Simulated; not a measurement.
# CdCl2 (R-3m): how the settings move a calculation

Question: which choices in the input matter for CdCl2 (R-3m)?

Computed with an electronic-structure code (reference: DFT PBE, scalar-relativistic, plane waves, PAW, unless a step's input says otherwise).

## 1. Starting point

It takes space group R-3m (No. 166, trigonal). Conventional cell: a = 3.853 Å, b = 3.853 Å, c = 17.458 Å, α = 90.00°, β = 90.00°, γ = 120.00°. Cd (site symmetry -3m) has 6 Cl at 2.66 Å as nearest neighbours. Around Cl (site symmetry 3m) lie 3 Cd at 2.66 Å.

Structure file:

```cif
data_structure
_symmetry_space_group_name_H-M 'R-3m:H'
_symmetry_Int_Tables_number 166
_cell_length_a 3.8535
_cell_length_b 3.8535
_cell_length_c 17.4576
_cell_angle_alpha 90.000
_cell_angle_beta 90.000
_cell_angle_gamma 120.000
_cell_volume 224.50
loop_
_atom_site_label
_atom_site_type_symbol
_atom_site_symmetry_multiplicity
_atom_site_Wyckoff_symbol
_atom_site_fract_x
_atom_site_fract_y
_atom_site_fract_z
_atom_site_occupancy
Cd1 Cd 3 a 0.00000 0.00000 0.00000 1
Cl1 Cl 6 c 0.00000 0.00000 0.75000 1
```

## 2. Reference

Input file input.yaml:

```yaml
crystal:
  lattice:
    - [1.9267278511, 1.1123968435, 5.8192109921]
    - [-1.9267278511, 1.1123968435, 5.8192109921]
    - [0.0, -2.2247936869, 5.8192109921]
  atoms:
    - { symbol: Cd, position: [0.0, 0.0, 0.0] }
    - { symbol: Cl, position: [0.75, 0.75, 0.75] }
    - { symbol: Cl, position: [0.25, 0.25, 0.25] }
basis:
  ecutwfc: 420
  ecutrho_ratio: 4
kpoints:
  mp_grid: { grid: [8, 8, 8] }
hamiltonian:
  xc: pbe
scf:
  occupations: { method: gaussian, width: 0.05 }
output:
  forces: true
  stress: true
  eigenvalues: true
relax:
  f_tol: 0.015
  max_steps: 40
  cell: { stress_tol: 0.15, fix: [volume] }
```

Started as:

```sh
$ dft run input.yaml --threads 4 --pin off --max-ram 6144MiB --backend cpu --events-out ev --progress --plain --runs-dir out
```

## 3. Again, with mp_grid.grid [4, 4, 4], occupations.method tetrahedron, lower_state_search full, width left to its default

Input file input.yaml:

```yaml
crystal:
  lattice:
    - [1.927296707184, 1.112725272718, 5.815776331371]
    - [-1.927296707184, 1.112725272718, 5.815776331371]
    - [-1.160046136772e-34, -2.225450545385, 5.815776331381]
  atoms:
    - { symbol: Cd, position: [1.14916897847e-37, 1.14916897847e-37, 1.149168978496e-37] }
    - { symbol: Cl, position: [0.7491519608693, 0.7491519608693, 0.7491519608693] }
    - { symbol: Cl, position: [0.2508480391307, 0.2508480391307, 0.2508480391307] }
basis:
  ecutwfc: 420
  ecutrho_ratio: 4
kpoints:
  mp_grid: { grid: [4, 4, 4] }
hamiltonian:
  xc: pbe
scf:
  occupations: { method: tetrahedron }
  lower_state_search: full
output:
  forces: true
  stress: true
```

## 4. Variant: xc r2scan, chi_scale 0.0

Input file input.yaml:

```yaml
crystal:
  lattice:
    - [1.927296707184, 1.112725272718, 5.815776331371]
    - [-1.927296707184, 1.112725272718, 5.815776331371]
    - [-1.160046136772e-34, -2.225450545385, 5.815776331381]
  atoms:
    - { symbol: Cd, position: [1.14916897847e-37, 1.14916897847e-37, 1.149168978496e-37] }
    - { symbol: Cl, position: [0.7491519608693, 0.7491519608693, 0.7491519608693] }
    - { symbol: Cl, position: [0.2508480391307, 0.2508480391307, 0.2508480391307] }
basis:
  ecutwfc: 420
  ecutrho_ratio: 4
kpoints:
  mp_grid: { grid: [8, 8, 8] }
hamiltonian:
  xc: r2scan
scf:
  occupations: { method: gaussian, width: 0.05 }
  initial_density: { chi_scale: 0.0 }
output:
  forces: true
  stress: true
```

## 5. Variant: basis.precision f64, xc_grid 2, eigensolver.kind davidson, lower_state_search standard

Input file input.yaml:

```yaml
crystal:
  lattice:
    - [1.927296707184, 1.112725272718, 5.815776331371]
    - [-1.927296707184, 1.112725272718, 5.815776331371]
    - [-1.160046136772e-34, -2.225450545385, 5.815776331381]
  atoms:
    - { symbol: Cd, position: [1.14916897847e-37, 1.14916897847e-37, 1.149168978496e-37] }
    - { symbol: Cl, position: [0.7491519608693, 0.7491519608693, 0.7491519608693] }
    - { symbol: Cl, position: [0.2508480391307, 0.2508480391307, 0.2508480391307] }
basis:
  ecutwfc: 420
  ecutrho_ratio: 4
  precision: f64
  xc_grid: 2
kpoints:
  mp_grid: { grid: [8, 8, 8] }
hamiltonian:
  xc: pbe
scf:
  occupations: { method: gaussian, width: 0.05 }
  eigensolver: { kind: davidson }
  lower_state_search: standard
output:
  forces: true
  stress: true
```

What does the calculation give? Wanted: for each run, ending; energy change; pressure; gap; force.

**Answer**, as computed:

| run | ending | energy change | pressure (GPa) | gap (eV) | force (eV/Å) | cycles | time |
| --- | --- | --- | --- | --- | --- | --- | --- |
| reference | converged | 0 | 1.8 | 3.45 | 0.00 | - | 9.2 s (other work) |
| 1: mp_grid.grid [4, 4, 4], occupations.method tetrahedron, lower_state_search full, width left to its default | converged | +1.7 meV/atom (σ→0) | 1.8 | 3.45 | 0.00 | 5 | 0.71 s |
| 2: xc r2scan, chi_scale 0.0 | converged | not comparable | 0.1 | 4.09 | 0.11 | 7 | 4.8 s |
| 3: basis.precision f64, xc_grid 2, eigensolver.kind davidson, lower_state_search standard | converged | 0.0 meV/atom | 1.8 | 3.45 | 0.00 | 6 | 2.4 s |

**Reading.** Among the runs that keep the physical model, «mp_grid.grid [4, 4, 4], occupations.method tetrahedron, lower_state_search full, width left to its default» moves the energy most (+1.7 meV/atom) and «basis.precision f64, xc_grid 2, eigensolver.kind davidson, lower_state_search standard» least (0.0 meV/atom). Of the variants the dearest is «xc r2scan, chi_scale 0.0» (4.8 s), the cheapest «mp_grid.grid [4, 4, 4], occupations.method tetrahedron, lower_state_search full, width left to its default» (0.71 s), on a shared host.

Timing: 4 timed runs behind this (inputs of 3 atoms) took 0.71 to 9.2 s of wall time each, on 4 threads of Arm Neoverse N1. Among them: PBE fixed-volume relaxation, 9.2 s. The machines were shared, so the times are rough. The program was a development build.
